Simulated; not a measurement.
# MnPt5P (P4/mmm): magnetic orders compared

One table from this session's results is given with a row withheld; the runs are named, their logs left out.

Program: an electronic-structure code. Level of theory: DFT PBE, scalar-relativistic, plane waves, PAW. These are calculated values, not measurements.

## The system as given

Symmetry: P4/mmm, No. 123, tetragonal system. Conventional cell: a = 3.936 Å, b = 3.936 Å, c = 6.959 Å, α = 90.00°, β = 90.00°, γ = 90.00°. Pt (site symmetry 4/mmm) is surrounded by 4 Mn at 2.78 Å and 8 Pt at 2.82 Å. Pt (site symmetry 2mm) has 2 P at 2.45 Å and 7 Pt at 2.78 to 2.92 Å and 2 Mn at 2.82 Å as nearest neighbours. Around Mn (site symmetry 4/mmm) lie 12 Pt at 2.78 to 2.82 Å. Around P (site symmetry 4/mmm) lie 8 Pt at 2.45 Å.

Structure file:

```
Pt Mn P
1.0
     3.93649    0.00000    0.00000
     0.00000    3.93649    0.00000
     0.00000    0.00000    6.95888
Pt Mn P
5 1 1
Cartesian
  0.0000 0.0000 0.0000
  0.0000 1.9682 2.0169
  0.0000 1.9682 4.9419
  1.9682 0.0000 2.0169
  1.9682 0.0000 4.9419
  1.9682 1.9682 0.0000
  0.0000 0.0000 3.4794
```

An earlier run at PBE left this cell at 15.405 Å³/atom and 0.01 GPa (10×10×6 mesh).

The first run:

Contents of input.yaml:

```yaml
crystal:
  lattice:
    - [3.9364872255, 0.0, 0.0]
    - [0.0, 3.9364872255, 0.0]
    - [0.0, 0.0, 13.9177537388]
  atoms:
    - { symbol: Pt, position: [0.0, 0.0, 0.0] }
    - { symbol: Pt, position: [0.0, 0.5, 0.1449186458] }
    - { symbol: Pt, position: [0.0, 0.5, 0.3550813542] }
    - { symbol: Pt, position: [0.5, 0.0, 0.1449186458] }
    - { symbol: Pt, position: [0.5, 0.0, 0.3550813542] }
    - { symbol: Mn, position: [0.5, 0.5, 0.0], spin: 3.5 }
    - { symbol: P, position: [0.0, 0.0, 0.25] }
    - { symbol: Pt, position: [0.0, 0.0, 0.5] }
    - { symbol: Pt, position: [0.0, 0.5, 0.6449186458] }
    - { symbol: Pt, position: [0.0, 0.5, 0.8550813542] }
    - { symbol: Pt, position: [0.5, 0.0, 0.6449186458] }
    - { symbol: Pt, position: [0.5, 0.0, 0.8550813542] }
    - { symbol: Mn, position: [0.5, 0.5, 0.5], spin: 3.5 }
    - { symbol: P, position: [0.0, 0.0, 0.75] }
basis:
  ecutwfc: 420
  ecutrho_ratio: 4
kpoints:
  mp_grid: { grid: [8, 8, 2] }
hamiltonian:
  xc: pbe
scf:
  occupations: { method: gaussian, width: 0.05 }
  lower_state_search: "off"
output:
  forces: true
  stress: true
  eigenvalues: true
  populations: true
magnetization:
  spin_polarized: true
```

Started as:

```console
$ dft run input.yaml --threads 4 --pin off --max-ram 10240MiB --backend cpu --events-out ev --progress --plain --runs-dir out
```

Steps of the session up to this table: Ferromagnetic, larger cell; Antiferromagnetic, propagation vector (0, 0, 1/2); Antiferromagnetic, propagation vector (1/2, 1/2, 0); Antiferromagnetic, propagation vector (1/2, 1/2, 1/2); Antiferromagnetic, propagation vector (0, 1/2, 0); Antiferromagnetic, propagation vector (0, 1/2, 1/2); No spin polarisation.

One table of the session follows, with a row left open; its other results are not shown here.

```
                                                order  above the lowest (meV/atom)  largest moment (μB)  pressure (GPa)
                                        ferromagnetic                          0.0                 3.96             0.0
    antiferromagnetic, propagation vector (0, 0, 1/2)                          4.3                 3.97             0.1
  antiferromagnetic, propagation vector (1/2, 1/2, 0)                         11.5                 4.01             0.4
antiferromagnetic, propagation vector (1/2, 1/2, 1/2)                         11.3                 3.99             0.3
    antiferromagnetic, propagation vector (0, 1/2, 0)                          6.8                 3.98             0.1
  antiferromagnetic, propagation vector (0, 1/2, 1/2)                            ?                    ?               ?
                                 no spin polarisation                        303.1                 0.00            -5.0
```

Q: Estimate the row for antiferromagnetic, propagation vector (0, 1/2, 1/2) from the others.

The run gave: above the lowest (meV/atom): 4.6; largest moment (μB): 3.97; pressure (GPa): 0.0. In the column «above the lowest (meV/atom)» it lies between antiferromagnetic, propagation vector (0, 0, 1/2) (4.3) and antiferromagnetic, propagation vector (0, 1/2, 0) (6.8).

The first row is the run of the earlier session that started with parallel moments (-9610.3565 eV/atom).

Limits of these values: Only these orders were tried, at zero temperature; the one found in experiment may not be among them.

Wall times with 7 to 14 atoms in the input, where recorded: PBE single point (11 runs), 11 s to 1.7 min each; PBE cell relaxation (2 runs), 2.8 to 3.4 min each. They ran on 4 threads of Arm Neoverse V1. The times give a sense of scale, and aren't a controlled comparison. The hosts were shared with other jobs. The program was a development build.
